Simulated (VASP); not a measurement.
Set up this calculation in VASP 6.6.1, as the native input.

```yaml
Task: single point
Functional: PBE
Potentials_or_basis: VASP PAW PBE potentials, release 64 (Ni, O)
Cutoff: 520 eV
k_mesh: 11 × 11 × 11
Occupations: fermi-dirac, width 0.05 eV
Spin: collinear spin, ferromagnetic start
Starting_moments: "[1.0, 0.0] μB"
Further_INCAR_settings: ALGO = Normal; EDIFF = 1e-07; NBANDS = 19
```

The structure of NiO lies in POSCAR:

```
NiO
1.0
    0.0000000000      2.0621708800      2.0621708800
    2.0621708800      0.0000000000      2.0621708800
    2.0621708800      2.0621708800      0.0000000000
Ni O
1 1
Direct
    0.0000000000      0.0000000000      0.0000000000
    0.7500000000      0.7500000000      0.7500000000
```

The cell was built by a generator and needn't be a form met in nature.

These files were run (other wordings do the same):

INCAR

```
  PREC = Accurate
  ENCUT = 520
  EDIFF = 1E-7
  ISMEAR = -1
  SIGMA = 0.05
  LREAL = F
  LASPH = T
  NELM = 100
  ALGO = Normal
  ISIF = 2
  LWAVE = F
  LCHARG = T
  ISPIN = 2
  MAGMOM = 1 0
  LORBIT = 11
  LMAXMIX = 4
  GGA = PE
  LELF = T
  LVHAR = T
  NBANDS = 19
```

KPOINTS

```
regular mesh
0
Gamma
  11 11 11
```

Potentials or basis: VASP PAW PBE potentials, release 64 (Ni, O).

Launch:

```bash
$ cat potpaw_PBE.64/Ni/POTCAR potpaw_PBE.64/O/POTCAR > POTCAR
$ mpirun -np 1 vasp_std > vasp.out
```

It gave:

```yaml
Pressure: 60.6 GPa
Band_gap_on_the_k_mesh: none (metal or under the smearing width)
Net_moment: 1.01 μB per cell
Site_moments: Ni +0.80; O +0.18 μB
Valence_electrons_inside_the_program's_atomic_spheres: Ni 9.75; O 5.10
```

Caveat: the pressure on the cell as given is tens of GPa; a cell with one magnetic atom can't hold antiferromagnetic order, which such compounds often take; semilocal functionals often make such compounds metallic where correlation or magnetic order opens a gap, which also shifts bond lengths.

It took 64 s on 1 thread of AMD EPYC 7R43 64-Core Processor (Zen 3), on a shared host, peak memory 0.13 GiB.
